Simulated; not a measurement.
## NiSSe (Janus 2H monolayer): the band gap by level of theory

All numbers come from a plane-wave code. No magnetic order. The prototype was imposed, so other structures may be more stable.

The cell is NiSSe as a Janus 2H monolayer; cell and atoms were relaxed with r2SCAN. In-plane lattice: a = 3.490 Å, b = 3.490 Å, γ = 120.0°; thickness between the outer nuclei 2.36 Å. Around Ni lie 3 S at 2.28 Å and 3 Se at 2.40 Å; around S lie 3 Ni at 2.28 Å and 1 Se at 2.36 Å; around Se lie 1 S at 2.36 Å and 3 Ni at 2.40 Å.

```yaml
crystal:
  lattice:
    - [3.49005, 0.00000, 0.00000]
    - [-1.74503, 3.02247, 0.00000]
    - [0.00000, 0.00000, 29.91933]
  atoms:
    - { symbol: Ni, position: [0.33333, 0.66667, 0.30342] }
    - { symbol: S, position: [0.66667, 0.33333, 0.33892] }
    - { symbol: Se, position: [0.66667, 0.33333, 0.26009] }
```
The sheet repeats along a and b alone.

On this one geometry the levels give:

| level | k mesh | gap (eV) | kind | edges | least direct gap (eV) | rough cost |
| --- | --- | --- | --- | --- | --- | --- |
| LDA | 12×12×1 | none (overlap 0.45) | – | – | – | 14 core-seconds |
| PBE | 12×12×1 | none (overlap 0.40) | – | – | – | 17 core-seconds |
| PBE+SOC | 12×12×1 | none (overlap 0.41) | – | – | – | 80 core-seconds |
| r2SCAN | 12×12×1 | none (overlap 0.28) | – | – | – | 30 core-seconds |
| HSE06 | 6×6×1 | 0.43 | indirect | Γ → K | 0.75 | 5 core-minutes |
| HSE06+SOC | 6×6×1 | 0.37 | indirect | Γ → K | 0.61 | 28 core-minutes |

All runs use a smearing of 0.02 eV.
Wave cutoffs: 420 eV, 500 eV (r2SCAN).
Costs come from shared machines and give only the order; PBE's includes the band path. The runs had 4 threads of INTEL(R) XEON(R) PLATINUM 8581C CPU @ 2.10GHz (Emerald Rapids), on a shared host.

With HSE06 the valence top lies at Γ and the conduction bottom at K, 0.43 eV higher; the smallest vertical gap, at Γ–M (0.20 of the way from Γ), is 0.75 eV. PBE+SOC gives no gap: the lowest nominally empty band dips 0.41 eV below the top of the last filled one (its bottom at K, the top at Γ), so the cell is a metal or semimetal at this level. Spin-orbit coupling changes the HSE06 gap by -0.060 eV, to 0.37 eV.

For gaps to 0.1 eV, spin-orbit coupling (up to 0.14 eV here) has to be included. The levels disagree on the kind of gap: indirect with HSE06, HSE06+SOC; no gap with LDA, PBE, PBE+SOC, r2SCAN.

Only the levels marked +SOC include spin-orbit coupling.

The meshes of the hybrids are coarse, so their gaps aren't converged to the digits shown.

For some runs the program warns that the potential is rough where the density is thin, which bears on empty states near the vacuum.
